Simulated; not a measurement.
Mg$_{5}$CdSe$_{6}$ (P-3m1) at 2 levels of theory

One geometry, relaxed with PBE; plane waves with PAW potentials, scalar-relativistic. No spin polarisation. Gaps are the least over mesh and band path; pressure is positive in compression.

```xyz
12
Lattice="3.9237 0.0000 0.0000 -1.9618 3.3980 0.0000 0.0000 0.0000 19.2384" Properties=species:S:1:pos:R:3 pbc="T T T"
Mg    0.0000    2.2653   15.9549
Mg    1.9618    1.1327   12.7869
Mg    0.0000    0.0000    9.6192
Mg    0.0000    2.2653    6.4515
Mg    1.9618    1.1327    3.2835
Cd    0.0000    0.0000    0.0000
Se    0.0000    0.0000   14.3695
Se    0.0000    2.2653   11.2028
Se    1.9618    1.1327    8.0356
Se    0.0000    0.0000    4.8690
Se    0.0000    2.2653    1.7133
Se    1.9618    1.1327   17.5251
```

```csv
level,cutoff (eV),k mesh,gap (eV),pressure (GPa)
PBE,420,12×12×2,1.10,0.0
```

Task: What comes out on the same cell with PBEsol?

Result:
```json
{"level": "PBEsol", "cutoff (eV)": "420", "k mesh": "12×12×2", "gap (eV)": "1.04", "pressure (GPa)": "-2.3"}
```

Another cell of Mg5CdSe6 relaxed alike, in P-4m2, lies 42 meV/atom lower, so this cell isn't the stable form at this level.

It was reached by relaxing an invented guess, and it needn't be the stable form of this composition.

Wall-clock times with 12 atoms in the input, where recorded: PBE cell relaxation (2 runs), 6 to 6.3 min each; PBEsol single point, 6.6 min; PBE single point, 6.7 min. They ran on one thread of Intel Xeon at 2.5 GHz (Skylake/Cascade Lake). Each time covers all that its run computed. The hosts were shared with other jobs. The program was a development build.
